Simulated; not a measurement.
**PaS in the WC-type structure**

Computed with an electronic-structure code (plane waves, PAW, 420 eV cutoff): PBE, scalar-relativistic, collinear spin, Γ-centred 12×12×10 mesh, 0.05 eV Gaussian smearing; PAW files: the program's generated set soft_2.

```
CELL_PARAMETERS angstrom
3.59916 0.00000 0.00000
-1.79958 3.11696 0.00000
0.00000 0.00000 3.83216
ATOMIC_POSITIONS crystal
Pa 0.00000 0.00000 0.00000
S 0.66667 0.33333 0.50000
```

This is a trial structure: such lanthanide and actinide compounds mostly take the rock-salt structure.

Magnetic state: non-magnetic, site spin moments none.

The geometry was relaxed with PBE and stays fixed; the gap of the first row includes a band path, the others are on their meshes. A negative pressure means that the level wants a smaller cell.

```tsv
level	k-mesh	gap (eV)	P (GPa)	largest spin moment (μB)	f electrons (Löwdin)	rough cost (core-min)
PBE	12×12×10	metal	0.0	0.03	1.76	–
```

(1) One more run on this cell gave a gap of zero (metallic), a pressure of 0.1 GPa, a largest spin moment of 0.00 μB. Which level was it?
A. LDA (12×12×10)
B. PBEsol (12×12×10)
C. PBE with spin–orbit coupling, moments started along [001] (12×12×10)
D. r²SCAN (12×12×10, 500 eV)

(2) One more run on this cell gave a gap of zero (metallic), a pressure of 0.9 GPa, a largest spin moment of 0.19 μB. Which level was it?
A. LDA (12×12×10)
B. PBEsol (12×12×10)
C. PBE with spin–orbit coupling, moments started along [001] (12×12×10)
D. r²SCAN (12×12×10, 500 eV)

Answers:

(1) C.

(2) D.

The levels offered and not asked for:
| level | k-mesh | gap (eV) | P (GPa) | largest spin moment (μB) | f electrons (Löwdin) | rough cost (core-min) |
| --- | --- | --- | --- | --- | --- | --- |
| PBEsol | 12×12×10 | metal | -4.9 | 0.00 | 1.75 | – |
| LDA | 12×12×10 | metal | -6.8 | 0.00 | 1.77 | – |

**Why the levels differ.**

To first order a pressure P at this geometry moves the equilibrium volume by ΔV/V ≈ P/B0, with B0 = 102 GPa from PBE's equation of state: r²SCAN 0.86/102.2 = +0.8 %, about 21.7 Å³/atom; PBEsol −4.87/102.2 = −4.8 %, about 20.5 Å³/atom; LDA −6.81/102.2 = −6.7 %, about 20.1 Å³/atom (from 21.50). These are estimates, not relaxations, and those over 6 % overshoot where the cell shrinks, since it stiffens.

The pressures rise from LDA over PBEsol to PBE. The gradient terms favour an uneven density and so weaken the binding; PBEsol's are smaller than PBE's, and LDA has none.

Site moments are integrated over atomic spheres, and over Gaussian weights of 0.5 Å with spin–orbit coupling, which catches less, so rows with and without it don't compare exactly; the coupling itself also lowers spin moments.

The run wasn't fully tested for a lower electronic state.

Levels after the first row that show no cost went on from its state.

Pressures are a third of the stress tensor's trace; costs are rough, on shared cores (Arm Neoverse V1).
